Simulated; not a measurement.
## Structure relaxation of Al

The calculation used DFT PBE, scalar-relativistic, plane waves, PAW. Cutoff 420 eV, Γ-centred k mesh, Gaussian smearing, no spin polarisation in the final step.

The start puts Al on the sites of a reported F cell (C2/m, No. 12), at a guessed volume.

```yaml
crystal:
  lattice:
    - [2.91581, -1.73888, 0.00000]
    - [2.91581, 1.73888, 0.00000]
    - [-1.62862, 0.00000, 7.54931]
  atoms:
    - { symbol: Al, position: [0.05040, 0.05040, 0.09960] }
    - { symbol: Al, position: [0.94960, 0.94960, 0.90040] }
    - { symbol: Al, position: [0.50500, 0.50500, 0.60000] }
    - { symbol: Al, position: [0.49500, 0.49500, 0.40000] }
```

Cell and atoms relax at zero pressure; the relaxation can't lower the symmetry of the start. After a coarse first stage the cell is made exact in the group found at 0.06 Å.

Energies count from the standard state of Al at the same level.

Question: Which crystal results?

Answer: It ends in R-3m (No. 166). Conventional cell: a = 2.865 Å, c = 27.986 Å. Al on Wyckoff site c (2 atoms of the primitive cell) has 12 Al at 2.83–2.87 Å; Al on Wyckoff site c (2 atoms of the primitive cell) is coordinated by 12 Al at 2.87 Å.

```xyz
4
Lattice="1.4327 0.8272 9.3287 -1.4327 0.8272 9.3287 0.0000 -1.6544 9.3287" Properties=species:S:1:pos:R:3 pbc="T T T"
Al    0.0000    0.0000    5.8132
Al    0.0000    0.0000   22.1730
Al    0.0000    0.0000   10.5018
Al    0.0000    0.0000   17.4844
```

Question: What are its volume, energy, density and gap?

Answer: The volume per atom is 16.58 Å³, the density is 2.70 g/cm³ and the energy over the standard structure is 0.01 eV/atom. The gap on the 18×18×6 mesh is 0 eV (a metal).

The final run used a 18×18×6 mesh on its 4-atom cell and 0.10 eV smearing. The k mesh leaves about 4 meV/atom of noise in metals. A later test with randomly moved atoms came back to it.

This form isn't the element's structure at ambient conditions.

Time and hardware: 6 of the runs behind this took 1.9 s to 3.3 min of wall time each (median 20 s), on one thread (processor not recorded). Of these: PBE single point (2 runs), 2.6 to 13 s each; PBE cell relaxation (3 runs), 27 s to 3.3 min each. Each time covers all that its run computed. The program was a development build.
